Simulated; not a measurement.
Computed with DFT PBE, scalar-relativistic, plane waves, PAW. Settings: cutoff 420 eV, Γ-centred meshes spaced at most about 0.3 Å⁻¹, and about 0.25 Å⁻¹ or finer for metals (2π included), Gaussian smearing. Spin is collinear in cells that carry moments; the others ran without spin or lost their moments.

These are static total energies at zero pressure.

Two relaxed structures of Te3MoF:

1. (no moments)

```
CELL_PARAMETERS angstrom
5.24343 0.00000 0.00000
0.00000 5.24343 0.00000
0.00000 0.00000 5.24343
ATOMIC_POSITIONS crystal
Te 0.50000 0.00000 0.00000
Te 0.00000 0.00000 0.50000
Te 0.00000 0.50000 0.00000
Mo 0.00000 0.00000 0.00000
F 0.50000 0.50000 0.50000
```

2. (parallel moments up to 3.6 μB)

```
CELL_PARAMETERS angstrom
4.98567 0.00000 0.00000
0.00000 4.98567 0.00000
0.00000 0.00000 4.98567
ATOMIC_POSITIONS crystal
Te 0.00000 0.00000 0.50000
Te 0.00000 0.50000 0.00000
Te 0.50000 0.00000 0.00000
Mo 0.50000 0.50000 0.50000
F 0.00000 0.00000 0.00000
```

Question: Which arrangement of the elements on these sites is preferred, and by what margin?

Answer: Cell 1 is lower, by 0.53 eV/atom. The two share one framework of sites and differ in which element sits where. Cell 1 has the antiperovskite type, space group Pm-3m (No. 221), 28.8 Å³/atom and no gap on its mesh; cell 2 has the antiperovskite type, space group Pm-3m (No. 221), 24.8 Å³/atom and no gap. Counting F or Te atoms around Mo (for each partner element, those within 1.25 times its shortest distance or 1.15 times the sum of covalent radii, where it is the nearest in units of that sum or under 1.3; the shortest distance is added where it is long for a bond), cell 1 has Mo 6 and cell 2 has Mo 12 from 3.5 Å. Their magnetic states differ too. The lower one is the more open, so pressure narrows the difference. Even the lower one lies +0.13 eV/atom against the reference forms of the elements (uncorrected), a margin that errors in the energy of the gaseous reference can exceed. In cell 1, Te has 2 Mo at 2.62 Å, 4 F at 3.71 Å and 8 Te at 3.71 Å; around Mo lie 6 Te at 2.62 Å; F has 12 Te at 3.71 Å (long contacts). In cell 2, Te is surrounded by 2 F at 2.49 Å, 4 Mo at 3.53 Å and 8 Te at 3.53 Å; Mo is surrounded by 12 Te at 3.53 Å; F is surrounded by 6 Te at 2.49 Å. Both come from invented guesses. The lowest form computed isn't among them: it has space group P4/mmm (No. 123), 28.4 Å³/atom and lies 0.40 eV/atom below the best shown.

These runs have no spin–orbit coupling, which can matter for Te. The magnetic state reached may not be the lowest.
